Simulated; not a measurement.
Computed with DFT PBE, scalar-relativistic, plane waves, PAW. Settings: cutoff 420 eV, Γ-centred meshes spaced at most about 0.3 Å⁻¹, and about 0.25 Å⁻¹ or finer for metals (2π included), Gaussian smearing. Collinear spin in cells that started with moments and kept them past the coarse steps, no spin elsewhere.

All energies are static (0 K, no zero-point motion). All come from trial cells, and lower structures may exist.

Problem. Order these relaxed structures of NaTi2O4 by energy, lowest first, with the energy over the lowest of them.
A.

Space group P4/mmm (No. 123). a = 3.608 Å, b = 3.608 Å, c = 5.105 Å, α = 90.00°, β = 90.00°, γ = 90.00°
| atom | site | symmetry | x | y | z |
| --- | --- | --- | --- | --- | --- |
| Na | 1d | 4/mmm | 0.5000 | 0.5000 | 0.5000 |
| Ti | 1b | 4/mmm | 0.0000 | 0.0000 | 0.5000 |
| Ti | 1c | 4/mmm | 0.5000 | 0.5000 | 0.0000 |
| O | 4i | 2mm. | 0.0000 | 0.5000 | 0.2491 |

B.

Space group P-3m1 (No. 164). a = 5.297 Å, b = 5.297 Å, c = 4.245 Å, α = 90.00°, β = 90.00°, γ = 120.00°
| atom | site | symmetry | x | y | z |
| --- | --- | --- | --- | --- | --- |
| Na | 1a | -3m. | 0.0000 | 0.0000 | 0.0000 |
| Ti | 2d | 3m. | 0.3333 | 0.6667 | 0.2242 |
| O | 3e | .2/m. | 0.5000 | 0.0000 | 0.0000 |
| O | 1b | -3m. | 0.0000 | 0.0000 | 0.5000 |

C.

Space group R-3m:H (No. 166). a = 5.814 Å, b = 5.814 Å, c = 8.585 Å, α = 90.00°, β = 90.00°, γ = 120.00°
| atom | site | symmetry | x | y | z |
| --- | --- | --- | --- | --- | --- |
| Na | 3b | -3m | 0.3333 | 0.6667 | 0.1667 |
| Ti | 6c | 3m | 0.3333 | 0.6667 | 0.8848 |
| O | 3a | -3m | 0.0000 | 0.0000 | 0.0000 |
| O | 9e | .2/m | 0.1667 | 0.3333 | 0.3333 |

Solution. C (0 meV/atom), A (231 meV/atom), B (401 meV/atom). Forms: C R-3m, moments up to 0.3 μB; A P4/mmm, moments up to 0.5 μB; B P-3m1, no spin. Counting O atoms around Na and Ti (those within 1.25 times the shortest such distance or 1.15 times the sum of covalent radii; a plus sign parts nearer from farther groups): C has Na 6, Ti 4; A has Na 8, Ti 8; B has Na 2+6, Ti 3.

In such compounds of Ti a zero gap at this level may well be an artefact, since no Hubbard U is applied. In P-3m1 an odd number of electrons in the primitive cell allows no gap without spin; a larger cell or a magnetic state could open one. Another magnetic order may lie lower. Cells relaxed within their symmetry can be saddle points. The part of the Crystallography Open Database at hand lists NaTi2O4 in space group No. 62, which no cell shown has. Some types were kept out of the candidates beforehand, so the set may lack a known form.

Time and hardware: 3 of the runs behind this (PBE cell relaxation; inputs of 7 atoms) needed 94 s to 3.8 min of wall time each, on one thread of Arm Neoverse V2. Launch command: `dft run input.yaml --threads 1 --pin off --max-ram 2560MiB --backend cpu --events-out ev --progress --plain --runs-dir out`. The hosts were shared, so the times are rough. The program was a development build.
